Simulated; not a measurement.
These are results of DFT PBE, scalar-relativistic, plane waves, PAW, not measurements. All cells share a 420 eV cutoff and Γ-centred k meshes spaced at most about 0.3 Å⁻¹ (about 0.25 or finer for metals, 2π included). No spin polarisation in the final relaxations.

Temperature and zero-point effects are left out.

Two relaxed structures of Ga2SnSe2:

A.

```
Ga Sn Se
1.0
     4.62361    0.00000    0.00000
    -2.31181    4.00417    0.00000
     0.00000    0.00000    8.30428
Ga Sn Se
2 1 2
Direct
  0.33333 0.66667 0.96495
  0.66667 0.33333 0.96495
  0.00000 0.00000 0.76139
  0.00000 0.00000 0.45497
  0.00000 0.00000 0.15360
```

B.

```
Ga Sn Se
1.0
    -2.59960    2.59960    4.28626
     2.59960   -2.59960    4.28626
     2.59960    2.59960   -4.28626
Ga Sn Se
2 1 2
Direct
  0.35278 0.35278 0.00000
  0.64722 0.64722 0.00000
  0.00000 0.00000 0.00000
  0.75000 0.25000 0.50000
  0.25000 0.75000 0.50000
```

Question: Which would you expect to be lower, and how large is the difference?

Answer: B is lower, by 0.33 eV/atom. A has space group P6mm (No. 183), 30.7 Å³/atom and no gap on its mesh; B has space group I4/mmm (No. 139), 23.2 Å³/atom and no gap. Counting Se atoms around Ga and Sn (those within 1.25 times the shortest such distance or 1.15 times the sum of covalent radii, 1.27 where that leaves under three; a plus sign parts nearer from farther groups; the shortest distance is added where it exceeds 1.18 times the sum of covalent radii), A has Ga 3 from 3.1 Å, Sn 1+1 and B has Ga 4, Sn 8 from 3.4 Å. A holds Se–Se pairs (shortest 2.50 Å); in B the shortest Se–Se distance is 3.68 Å. The denser one is the lower, and pressure would at first widen the difference. Both come from invented guesses. A third cell relaxed alike, in P-3m1, lies 130 meV/atom below the lower of the two.

Cells relaxed within their symmetry can be saddle points.

Timing: 3 of the runs behind this (PBE cell relaxation; inputs of 5 atoms) needed 4.8 to 13 min of wall time each, on one thread of AMD EPYC (Zen 3). Launch command: `dft run input.yaml --threads 1 --pin off --max-ram 2560MiB --backend cpu --events-out ev --progress --plain --runs-dir out`. The hosts were shared, so the times are rough. The program was a development build.
